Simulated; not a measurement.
Every step of a relaxation of fluorite Al2Pd (110), 2 layers

DFT, LDA, PAW with the program's default frozen-core files, scalar-relativistic; a Γ-centred 8×6×1 k mesh, Fermi–Dirac smearing of 0.05 eV, no spin polarisation. The run relaxes the atoms in the fixed cell.

Command: `dft run input.yaml --threads 2 --pin off --max-ram 4096MiB --backend cpu --events-out ev --progress --plain --runs-dir out` It took 44 s on 2 threads of Intel(R) Xeon(R) Platinum 8488C (Sapphire Rapids), with other jobs on the host, peak memory 0.67 GiB.

```yaml
crystal:
  lattice:
    - [4.128750832, 0.0, 0.0]
    - [0.0, 5.8389354223, 0.0]
    - [0.0, 0.0, 18.0644]
  atoms:
    - { symbol: Pd, position: [0.0, 0.125, 0.4428606703] }
    - { symbol: Al, position: [0.5, 0.875, 0.4428606703] }
    - { symbol: Al, position: [0.5, 0.375, 0.4428606703] }
    - { symbol: Pd, position: [0.5, 0.625, 0.5571393297] }
    - { symbol: Al, position: [0.0, 0.375, 0.5571393297] }
    - { symbol: Al, position: [0.0, 0.875, 0.5571393297] }
kpoints:
  mp_grid: { grid: [8, 6, 1] }
scf:
  occupations: { method: fermi_dirac, width: 0.05 }
hamiltonian:
  xc: lda
  pseudopotentials: { kind: paw }
output:
  forces: true
  stress: true
  eigenvalues: true
  write_density: true
  write_potential: true
  elf: true
  volumetric_format: npy
relax:
  f_tol: 0.01
  max_steps: 40
efield:
  axis: 3
  amplitude: 0
  dipole_correction: true
```

Each step lists its free energy a cell above the last geometry, and Cartesian positions (Å) with forces (eV/Å).

The first step:

```
step 1  dF = 58.26 meV
  Pd 0.0000 0.7299 8.0000   0.0000 0.0000 0.3195
  Al 2.0644 5.1091 8.0000   0.0000 -0.0155 0.3103
  Al 2.0644 2.1896 8.0000   0.0000 0.0155 0.3103
  Pd 2.0644 3.6493 10.0644   0.0000 0.0000 -0.3195
  Al 0.0000 2.1896 10.0644   0.0000 -0.0155 -0.3103
  Al 0.0000 5.1091 10.0644   0.0000 0.0155 -0.3103
```

The PAW files were made under PBE.

Task: Where does the relaxation end, and by which steps?

Result: After 5 geometries, with a shortest distance of 2.459 Å. The further steps:
```
step 2  dF = 10.14 meV
  Pd 0.0000 0.7299 8.0124   0.0000 0.0000 0.1400
  Al 2.0644 5.1226 8.0504   0.0000 0.0288 0.1021
  Al 2.0644 2.1760 8.0504   0.0000 -0.0288 0.1021
  Pd 2.0644 3.6493 10.0520   0.0000 0.0000 -0.1400
  Al 0.0000 2.2032 10.0140   0.0000 0.0289 -0.1021
  Al 0.0000 5.0955 10.0140   0.0000 -0.0289 -0.1021
step 3  dF = 0.35 meV
  Pd 0.0000 0.7299 8.0324   0.0000 0.0000 0.0185
  Al 2.0644 5.1416 8.0738   0.0000 0.0178 0.0033
  Al 2.0644 2.1571 8.0738   0.0000 -0.0178 0.0033
  Pd 2.0644 3.6493 10.0320   0.0000 0.0000 -0.0184
  Al 0.0000 2.2221 9.9906   0.0000 0.0178 -0.0033
  Al 0.0000 5.0765 9.9906   0.0000 -0.0178 -0.0033
step 4  dF = 0.05 meV
  Pd 0.0000 0.7299 8.0416   0.0000 0.0000 0.0009
  Al 2.0644 5.1496 8.0743   0.0000 -0.0102 0.0053
  Al 2.0644 2.1491 8.0743   0.0000 0.0102 0.0053
  Pd 2.0644 3.6493 10.0228   0.0000 0.0000 -0.0010
  Al 0.0000 2.2301 9.9901   0.0000 -0.0102 -0.0053
  Al 0.0000 5.0686 9.9901   0.0000 0.0102 -0.0053
step 5  dF = 0.00 meV
  Pd 0.0000 0.7299 8.0397   0.0000 0.0000 -0.0007
  Al 2.0644 5.1476 8.0750   0.0000 0.0000 0.0001
  Al 2.0644 2.1511 8.0750   0.0000 0.0000 0.0001
  Pd 2.0644 3.6493 10.0247   0.0000 0.0000 0.0007
  Al 0.0000 2.2281 9.9894   0.0000 0.0000 -0.0001
  Al 0.0000 5.0705 9.9894   0.0000 0.0000 -0.0001
```
